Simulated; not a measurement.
Suppose VMoN2 takes space group P-6m2 (No. 187), with V on 1a; Mo on 1b; N on 2h. This trial cell of VMoN2 was written down by chemical analogy.

Method: DFT PBE, scalar-relativistic, plane waves, PAW. Cutoff 420 eV, Γ-centred mesh, Gaussian smearing, no spin polarisation.

The zero of energy is the elements' standard structures at the same level (N₂ as a molecule); no fitted shifts are applied.

**Question.** Predict the relaxed structure.

**Answer.**

Space group P-6m2 (No. 187). a = 2.819 Å, b = 2.819 Å, c = 5.472 Å, α = 90.00°, β = 90.00°, γ = 120.00°
```json
{"atom": "V", "site": "1a", "symmetry": "-6m2", "x": "0.0000", "y": "0.0000", "z": "0.0000"}
{"atom": "Mo", "site": "1b", "symmetry": "-6m2", "x": "0.0000", "y": "0.0000", "z": "0.5000"}
{"atom": "N", "site": "2h", "symmetry": "3m.", "x": "0.3333", "y": "0.6667", "z": "0.7588"}
```

Around V lie 6 N at 2.10 Å and 2 Mo at 2.74 Å; Mo is surrounded by 6 N at 2.16 Å, 2 V at 2.74 Å and 6 Mo at 2.82 Å; around N lie 3 V at 2.10 Å and 3 Mo at 2.16 Å. Another local minimum with the same sites may exist.

**Question.** Where does its energy lie, and is it a metal?

**Answer.** The formation energy is −0.75 eV/atom and the gap on the 12×12×8 mesh of the 4-atom cell is 0 eV (a metal). A negative formation energy is needed for stability but isn't enough: competing phases decide.

The last run used Gaussian smearing of 0.10 eV. Trial moments died out on the coarse mesh, so the last step has no spin; another magnetic start might hold. A later test with randomly moved atoms came back to the same energy, though modes that don't fit the test's cell weren't probed.

Time and hardware: of two of the runs behind this (PBE cell relaxation; inputs of 4 atoms), the shorter needed 24 s of wall time and the longer 42 s, on one thread of Intel Xeon Platinum 8488C (Sapphire Rapids). Launch command: `dft run input.yaml --threads 1 --pin off --max-ram 2560MiB --backend cpu --events-out ev --progress --plain --runs-dir out`. The hosts were shared, and the program was a development build.
